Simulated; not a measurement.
Single points with PBEsol, PAW, spin-restricted, at the geometries given.

Question: Which of them gave these results: no gap, pressure -4.1 GPa, largest force 0.60 eV/Å, largest positive Bader charge +0.25 e?
A.
NaRu (420 eV, 10×10×10 mesh on the cell that ran, as a rule the primitive one, gaussian 0.1295 eV)
```cif
data_structure
_symmetry_space_group_name_H-M 'Pm-3m'
_symmetry_Int_Tables_number 221
_cell_length_a 3.3871
_cell_length_b 3.3871
_cell_length_c 3.3871
_cell_angle_alpha 90.000
_cell_angle_beta 90.000
_cell_angle_gamma 90.000
_cell_volume 38.86
loop_
_atom_site_label
_atom_site_type_symbol
_atom_site_symmetry_multiplicity
_atom_site_Wyckoff_symbol
_atom_site_fract_x
_atom_site_fract_y
_atom_site_fract_z
_atom_site_occupancy
Ru1 Ru 1 a 0.00000 0.00000 0.00000 1
Na1 Na 1 b 0.50000 0.50000 0.50000 1
```
B.
Pb3Au (420 eV, 4×4×4 mesh on the cell that ran, as a rule the primitive one, fermi-dirac 0.1 eV)
```
CELL_PARAMETERS angstrom
4.99409 0.06332 0.10096
0.06332 4.90354 -0.05015
0.10096 -0.05015 4.82348
ATOMIC_POSITIONS crystal
Pb 0.98670 0.47636 0.51329
Pb 0.51538 0.96419 0.54181
Pb 0.49606 0.52043 0.99497
Au 0.04113 0.95790 0.03921
```
C.
Al2H (420 eV, 9×9×6 mesh on the cell that ran, as a rule the primitive one, fermi-dirac 0.1 eV)
```
H Al
1.0
     4.43014    0.00000    0.00000
    -2.21507    3.83661    0.00000
     0.00000    0.00000    6.17100
H Al
3 6
Direct
  0.50000 0.50000 0.16670
  0.00000 0.50000 0.83337
  0.50000 0.00000 0.50003
  0.83820 0.16180 0.16670
  0.67640 0.83820 0.83337
  0.83820 0.67640 0.50003
  0.16180 0.83820 0.16670
  0.32360 0.16180 0.83337
  0.16180 0.32360 0.50003
```

Answer: B. The others gave Al2H: no gap, 14.3 GPa; NaRu: no gap, -8.7 GPa.

Origins: Al2H, a known structure type with other elements, at an estimated volume; Pb3Au, a cell with some sites substituted; NaRu, a known structure type with other elements, at an estimated volume. Caveats for one or more cells: the k mesh is coarse if the cell is a metal; many states at the Fermi level without spin polarisation, so a magnetic state may lie lower.

Timing: 3 timed runs behind this (inputs of 2 to 9 atoms) took 6.5 s to 4.6 min of wall time each, on 1 to 2 threads of Arm Neoverse N1 or Intel Xeon 6975P-C (Granite Rapids), where recorded. Some hosts were shared, so the times are rough. The program was a development build.
